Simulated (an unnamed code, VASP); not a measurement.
One calculation of Li2O, two programs

```
O Li
1.0
     0.00000    2.27859    2.27859
     2.27859    0.00000    2.27859
     2.27859    2.27859    0.00000
O Li
1 2
Direct
  0.00000 0.00000 0.00000
  0.25000 0.25000 0.25000
  0.75000 0.75000 0.75000
```

Change from the starting cell: hydrostatic strain -0.3%.

Alike in both runs: task single point; functional r2SCAN; k mesh 10 × 10 × 10; no spin polarisation.

```csv
,VASP,unnamed code
version,VASP 6.6.1,unnamed code
potentials or method,"VASP PAW PBE potentials, release 64 (O, Li_sv)","plane waves, PAW"
plane-wave cutoff (eV),520,500
occupations,"gaussian, width 0.01 eV",fixed
valence electrons in the cell,12,12
```

The unnamed code gave:

```
gap on the k mesh at the Fermi level (eV) : 5.79
```

Q: Which values does VASP return?

A: gap on the k mesh at the Fermi level (eV): 5.75.

 A k mesh can miss the band edges.

Time and hardware:

- unnamed code: 0.84 s of wall time on 4 threads (processor not recorded), started by `dft run input.yaml --threads 4 --pin off --max-ram 3686MiB --backend cpu --events-out ev --progress --plain --runs-dir out`.

Each run was timed once on a host shared with other jobs, which can slow it. A time includes anything else that the run computed. The unnamed code was a development build.
